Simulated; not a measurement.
**Polymorphs of BeS₂**

Computed with DFT PBE, scalar-relativistic, plane waves, PAW. Settings: cutoff 420 eV, Γ-centred meshes spaced at most about 0.3 Å⁻¹, and about 0.25 Å⁻¹ or finer for metals (2π included), Gaussian smearing. No spin polarisation.

Energies over the elements count from the elements' standard structures at the same level, with no fitted energy shifts.

All energies are static (0 K, no zero-point motion). The comparison covers the computed candidates alone. No dispersion correction is applied, so the spacing and binding between layers, chains or molecules are poorly described (P-42_1m, Ibam, P-3m1, I4/mmm at 16.5 Å³/atom, P6/mmm), and this can change margins and order among such cells. Kohn–Sham gaps at this level usually fall short of measured ones. The reference form of S is held partly by dispersion forces, which this level lacks.

Invented guesses were relaxed alike, and ends that match in structure were merged. ΔE counts from the first row. Coordination counts S atoms around Be (those within 1.25 times the shortest such distance or 1.15 times the sum of covalent radii; the shortest distance is added where it is long for a bond). The ends were matched against large subsets of the Crystallography Open Database and the Materials Project, so a missing match doesn't prove that a structure is unreported.

| # | reached from | type and space group | atoms | Å³/atom | coordination | ΔE (meV/atom) | gap on mesh (eV) | in databases |
| --- | --- | --- | --- | --- | --- | --- | --- | --- |
| 1 | a cell proposed by chemical analogy | P-42_1m (No. 113) | 6 | 21.5 | Be 4 | 0 | 2.41 | no match |
| 2 | BeBr2 type (Ibam) | Ibam (No. 72) | 6 | 17.0 | Be 4 | 149 | 1.62 | no match |
| 3 | a cell proposed by chemical analogy | pyrite, Pa-3 (No. 205) | 12 | 14.2 | Be 6 | 175 | 1.48 | no match |
| 4 | Te2Au type (P-3m1) | cadmium iodide, P-3m1 (No. 164) | 3 | 14.2 | Be 6 | 576 | 0.00 | no match |
| 5 | Au2S type (Pn-3m) | anti-cuprite, Pn-3m (No. 224) | 6 | 17.1 | Be 4 | 713 | 0.00 | no match |
| 6 | random cell | I4/mmm (No. 139) | 3 | 16.3 | Be 4 | 771 | 0.00 | no match |
| 7 | Ga2Cu type (P4/mmm) | P4/mmm (No. 123) | 3 | 15.5 | Be 8 from 2.5 Å | 850 | 0.00 | no match |
| 8 | ZrO2 type (Fm-3m) | fluorite, Fm-3m (No. 225) | 3 | 15.3 | Be 8 from 2.5 Å | 889 | 0.00 | no match |
| 9 | ErAu2 type (I4/mmm) | I4/mmm (No. 139) | 3 | 16.5 | Be 8 from 2.5 Å | 911 | 0.00 | no match |
| 10 | HoHg2 type (P6/mmm) | P6/mmm (No. 191) | 3 | 15.1 | Be 12 from 2.8 Å | 1580 | 0.00 | no match |

The lowest: Space group P-42_1m (No. 113), tetragonal, a = 4.676 Å, c = 5.891 Å. Be has 4 S at 2.10 Å; S has 2 Be at 2.10 Å and 1 S at 2.11 Å. Its energy over the elements is −0.586 eV/atom. It lies below the elements, which doesn't yet make it stable against other compounds or structures. An observed structure of this formula, if there is one, may be missing.

```cif
data_structure
_symmetry_space_group_name_H-M 'P 1'
_symmetry_Int_Tables_number 1
_cell_length_a 4.6759
_cell_length_b 4.6759
_cell_length_c 5.8907
_cell_angle_alpha 90.000
_cell_angle_beta 90.000
_cell_angle_gamma 90.000
_cell_volume 128.79
loop_
_atom_site_label
_atom_site_type_symbol
_atom_site_fract_x
_atom_site_fract_y
_atom_site_fract_z
_atom_site_occupancy
Be1 Be 0.00000 0.00000 0.00000 1
Be2 Be 0.50000 0.50000 0.00000 1
S1 S 0.84012 0.34012 0.19587 1
S2 S 0.15988 0.65988 0.19587 1
S3 S 0.34012 0.15988 0.80412 1
S4 S 0.65988 0.84012 0.80412 1
```

The second: Space group Ibam (No. 72), orthorhombic, a = 3.862 Å, b = 8.906 Å, c = 5.921 Å. Be has 4 S at 2.15 Å; S is surrounded by 2 Be at 2.15 Å and 1 S at 2.16 Å. Counting S atoms around Be, the first and the second both have Be 4. The first and the second both hold S–S pairs. Cells relaxed within their symmetry can be saddle points. Some candidate types were left out of the draw beforehand, so a known form may be missing.
